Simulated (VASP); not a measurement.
# A VASP 6.6.1 relaxation on CaS

INCAR

```
NELM = 120
LWAVE = .FALSE.
GGA = PE
EDIFFG = -5E-3
SIGMA = 0.02
LREAL = .TRUE.
ISIF = 3
ENCUT = 600
IBRION = 2
LCHARG = .FALSE.
ISMEAR = -1
NSW = 40
LASPH = .TRUE.
EDIFF = 1E-7
NBANDS = 15
PREC = Accurate
```

KPOINTS

```
KPOINTS created by Atomic Simulation Environment
0
Gamma
8 8 8
0 0 0
```

POSCAR

```
Ca S
 1.0000000000000000
     0.0000000000000000    2.8545460000000000    2.8545460000000000
     2.8545460000000000    0.0000000000000000    2.8545460000000000
     2.8545460000000000    2.8545460000000000    0.0000000000000000
 Ca  S
   1   1
Cartesian
  0.0000000000000000  0.0000000000000000  0.0000000000000000
  2.8545460000000000  2.8545460000000000  2.8545460000000000
```

The recommended PBE PAW datasets give the neutral cell 16 valence electrons.

Command

```
mpirun -np 1 vasp_std
```

OSZICAR

```
N       E                     dE             d eps       ncg     rms          rms(c)
DAV:   1     0.119098267956E+03    0.11910E+03   -0.84047E+03   870   0.113E+03
DAV:   2    -0.525787357788E+01   -0.12436E+03   -0.11757E+03  1087   0.263E+02
DAV:   3    -0.103597717420E+02   -0.51019E+01   -0.50603E+01  1165   0.512E+01
DAV:   4    -0.106132612540E+02   -0.25349E+00   -0.25338E+00  1285   0.975E+00
DAV:   5    -0.106152593242E+02   -0.19981E-02   -0.19980E-02  1137   0.968E-01    0.504E+00
DAV:   6    -0.103582073894E+02    0.25705E+00   -0.40211E-01  1045   0.326E+00    0.336E+00
DAV:   7    -0.103516424532E+02    0.65649E-02   -0.10813E-01  1107   0.205E+00    0.180E+00
DAV:   8    -0.103586842530E+02   -0.70418E-02   -0.20387E-02   996   0.118E+00    0.337E-01
DAV:   9    -0.103582182374E+02    0.46602E-03   -0.10925E-03  1094   0.318E-01    0.854E-02
DAV:  10    -0.103584802998E+02   -0.26206E-03   -0.30952E-04  1077   0.126E-01    0.274E-02
...
   3 F= -.10360260E+02 E0= -.10360260E+02  d E =-.173643E-02
       N       E                     dE             d eps       ncg     rms          rms(c)
DAV:   1    -0.103605600926E+02   -0.30010E-03   -0.73481E-03  1192   0.771E-01    0.115E-01
DAV:   2    -0.103603365152E+02    0.22358E-03   -0.52971E-04  1045   0.195E-01    0.516E-02
DAV:   3    -0.103602724270E+02    0.64088E-04   -0.28500E-04  1473   0.127E-01    0.266E-02
DAV:   4    -0.103602729189E+02   -0.49188E-06   -0.83477E-06   982   0.258E-02    0.142E-02
DAV:   5    -0.103602721085E+02    0.81040E-06   -0.54308E-06  1369   0.746E-03    0.335E-03
DAV:   6    -0.103602718877E+02    0.22082E-06   -0.15185E-07   920   0.280E-03    0.181E-03
DAV:   7    -0.103602718125E+02    0.75165E-07   -0.74588E-09   498   0.915E-04
   4 F= -.10360272E+02 E0= -.10360272E+02  d E =-.174822E-02
```

From OUTCAR

```
k-points           NKPTS =     29   k-points in BZ     NKDIM =     29   number of bands    NBANDS=     15

   NELECT =      16.0000    total number of electrons

   dimension x,y,z NGX =    32 NGY =   32 NGZ =   32
   dimension x,y,z NGXF=    64 NGYF=   64 NGZF=   64

  energy-cutoff  :      600.00
  volume of cell :       47.38
      direct lattice vectors                 reciprocal lattice vectors
     0.000000000  2.871969558  2.871969558    -0.174096553  0.174096553  0.174096553
     2.871969558  0.000000000  2.871969558     0.174096553 -0.174096553  0.174096553
     2.871969558  2.871969558  0.000000000     0.174096553  0.174096553 -0.174096553

 k-points in reciprocal lattice and weights: KPOINTS created by Atomic Simulation Env
   0.00000000  0.00000000  0.00000000       0.002
   0.12500000  0.00000000  0.00000000       0.016
   0.25000000  0.00000000  0.00000000       0.016
   0.37500000  0.00000000  0.00000000       0.016
   0.50000000  0.00000000  0.00000000       0.008
   0.12500000  0.12500000  0.00000000       0.012
   0.25000000  0.12500000  0.00000000       0.047
   0.37500000  0.12500000  0.00000000       0.047
   ...

 E-fermi :   3.0514

 k-point     1 :       0.0000    0.0000    0.0000
  band No.  band energies     occupation
      1     -36.7396      2.00000
      2     -17.7167      2.00000
      3     -17.7167      2.00000
      4     -17.7167      2.00000
      5      -8.6933      2.00000
      6       2.5489      2.00000
      7       2.5489      2.00000
      8       2.5489      2.00000
      9       6.5400      0.00000
     10       6.7151      0.00000
     11       6.7151      0.00000
     12       6.7151      0.00000
     13       7.2869      0.00000
     14       7.2869      0.00000
     15      13.3534      0.00000

 k-point     2 :       0.1250    0.0000    0.0000
  band No.  band energies     occupation
      1     -36.7382      2.00000
      2     -17.7389      2.00000
      3     -17.7184      2.00000
      4     -17.7184      2.00000
      5      -8.5924      2.00000
      6       1.9048      2.00000
      7       2.3356      2.00000
      8       2.3356      2.00000
      9       6.6810      0.00000
     10       6.9355      0.00000
     11       6.9355      0.00000
     12       7.3263      0.00000
     13       7.6766      0.00000
     14       7.6766      0.00000
     15      13.4381      0.00000

 k-point     3 :       0.2500    0.0000    0.0000
  band No.  band energies     occupation
      1     -36.7347      2.00000
      2     -17.7918      2.00000
      3     -17.7227      2.00000
      4     -17.7227      2.00000
      5      -8.3365      2.00000
      6       0.7737      2.00000
      7       1.9125      2.00000
      8       1.9125      2.00000
      9       6.8085      0.00000
     10       7.4944      0.00000
     11       7.4944      0.00000
     12       8.6447      0.00000
     13       8.6497      0.00000
     14       8.6497      0.00000
     15      12.7587      0.00000

 ...

  Total       -0.0074574     -0.0074574     -0.0074574      0.0000000     -0.0000000     -0.0000000
  in kB       -0.2521908     -0.2521908     -0.2521908      0.0000000     -0.0000000     -0.0000000
  external PRESSURE =      -0.2521908 kB  Pullay stress =       0.0000000 kB

 POSITION                                       TOTAL-FORCE (eV/Angst)
 -----------------------------------------------------------------------------------
      2.87197      0.00000      2.87197        -0.000000      0.000000      0.000000
      2.87197      2.87197      2.87197         0.000000     -0.000000     -0.000000
 -----------------------------------------------------------------------------------
    total drift:                                0.000000     -0.000000     -0.000000

  FREE ENERGIE OF THE ION-ELECTRON SYSTEM (eV)
  ---------------------------------------------------
  free  energy   TOTEN  =       -10.3602718125 eV

  energy  without entropy=      -10.3602718125  energy(sigma->0) =      -10.36027181
```

```csv
ionic step,ΔE (meV/atom),volume (Å³),largest force (eV/Å),pressure (GPa),electronic steps
1,0.0,46.52,0.000,0.52,13
2,-0.7,47.03,0.000,0.30,10
3,-0.9,47.29,0.000,0.07,9
4,-0.9,47.38,0.000,-0.03,7
```

It converged. Results: relaxed cell vector lengths 4.062, 4.062, 4.062 Å; relaxed cell volume 47.38 Å³.

These settings aren't sound, so the numbers aren't properties of the crystal.

On sound settings the PBE relaxation ends at 46.74 Å³.

The run took about 2.3 min on one core of a shared host (Intel Xeon Platinum 8488C) and held 0.19 GiB at most.
